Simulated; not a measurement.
Zincblende KH, relaxed with r2SCAN in a PAW code. The symmetry is F-43m (No. 216, cubic); conventional cell a = 6.208 Å, 29.91 Å³ an atom. Around K lie 4 H at 2.69 Å; around H lie 4 K at 2.69 Å.

The axes x, y and z are those of this cell:
```
K H
1.0
     0.00000    3.10423    3.10423
     3.10423    0.00000    3.10423
     3.10423    3.10423    0.00000
K H
1 1
Direct
  0.00000 0.00000 0.00000
  0.25000 0.25000 0.25000
```

Unstrained: PBE gives an indirect gap of 3.645 eV, from X to L; the least direct gap is 3.805 eV at X. r2SCAN gives an indirect gap of 3.946 eV, from X to L; the least direct gap is 4.182 eV at X. With HSE06 the valence top lies at X and the conduction bottom at L, 4.598 eV higher; the smallest vertical gap, at X, is 4.819 eV. Meshes: PBE 8×8×8, r2SCAN 8×8×8, HSE06 6×6×6. Strains are changes of length per length, and xy shears are angles. After each strain the atoms were relaxed again with r2SCAN within the symmetry that the strain leaves, so tilts or polar shifts that break it weren't tested; points keep the names that they have in the unstrained zone. The calculation is spin-unpolarised, and the structure need not be a phase that has been made.

Problem. Apply epitaxial -2.49 % in the xy plane, free normal strain +3.77 %. How far does the gap move, against the unstrained cell?

Solution. PBE: the gap goes from 3.645 to 3.641 eV (-0.004 eV). r2SCAN: the gap goes from 3.946 to 3.942 eV (-0.004 eV). HSE06: the gap goes from 4.598 to 4.594 eV (-0.004 eV). The r2SCAN energy rises by 0.4 meV an atom.

Problem. Estimate what xy shear, engineering strain (angle) -1.71 % does to the gap.

Solution. PBE: the gap goes from 3.645 to 3.611 eV (-0.034 eV). r2SCAN: the gap goes from 3.946 to 3.913 eV (-0.033 eV). HSE06: the gap goes from 4.598 to 4.564 eV (-0.034 eV). The r2SCAN energy rises by 0.1 meV an atom.

Problem. Apply isotropic +4.48 % on every length. How far does the gap move, against the unstrained cell?

Solution. PBE: the gap goes from 3.645 to 3.492 eV (-0.153 eV). r2SCAN: the gap goes from 3.946 to 3.799 eV (-0.147 eV). HSE06: the gap goes from 4.598 to 4.407 eV (-0.191 eV). The r2SCAN energy rises by 16.0 meV an atom.

The meshes of the hybrids are coarse, so their gaps aren't converged to the digits shown.

Wall-clock times with 2 atoms in the input: PBE single point (4 runs), 0.82 to 1.9 s each; r2SCAN single point (4 runs), 1.9 to 5.8 s each; HSE06 single point (4 runs), 20 to 61 s each. They ran on 2 to 4 threads (processor not recorded). The times give a sense of scale, and aren't a controlled comparison. The program was a development build.
